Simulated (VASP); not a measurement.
Input of a VASP 6.6.1 run:

POSCAR

```
GaN
1.0
    3.2753186105      0.0000000000      0.0000000000
   -1.6376593052      2.8365091221      0.0000000000
    0.0000000000      0.0000000000     28.0000000000
Ga N
1 1
Direct
    0.3333333333      0.6666666667      0.5068928571
    0.6666666667      0.3333333333      0.4931071429
```

Contents of INCAR.step1:

```
SYSTEM = GaN
ALGO = Normal
DIPOL = 0.5 0.5 0.500
EDIFF = 1E-4
ENCUT = 520
GGA = PE
IDIPOL = 3
ISMEAR = 0
LASPH = .True.
LCHARG = .False.
LDIPOL = .True.
LREAL = .False.
LWAVE = .True.
NBANDS = 16
NELM = 100
PREC = Accurate
SIGMA = 0.1
```

Contents of INCAR.step2:

```
SYSTEM = GaN
ALGO = Normal
DIPOL = 0.5 0.5 0.500
EDIFF = 1E-7
ENCUT = 520
IDIPOL = 3
ISIF = 2
ISMEAR = 0
ISTART = 1
LASPH = .True.
LCHARG = .False.
LDIPOL = .True.
LMIXTAU = .True.
LREAL = .False.
LWAVE = .False.
METAGGA = R2SCAN
NBANDS = 16
NELM = 100
PREC = Accurate
SIGMA = 0.1
```

KPOINTS

```
k-points
0
Gamma
  6 6 1
  0 0 0
```

Potentials or basis: VASP PAW PBE potentials, release 64 (Ga_d, N).

Run with:

```bash
$ cat potpaw_PBE.64/Ga_d/POTCAR potpaw_PBE.64/N/POTCAR > POTCAR
$ cp INCAR.step1 INCAR
$ mpirun -np 1 vasp_std > vasp.out
$ cp INCAR.step2 INCAR
$ mpirun -np 1 vasp_std > vasp.out
```

(1) Predict the largest force.

(2) What does it give for the band gap on the k mesh?

Results:

(1) 1.806 eV/Å.

(2) 2.12 eV, indirect (least direct gap 2.21 eV).

Caveat: the PAW data sets were made with another functional, which shifts forces and pressure a little.

The r2SCAN single point behind this (2 atoms in its input) needed 2.4 min of wall time on one MPI rank of AMD EPYC 9R45 (Zen 5). The host was shared with other jobs, which can slow a run.
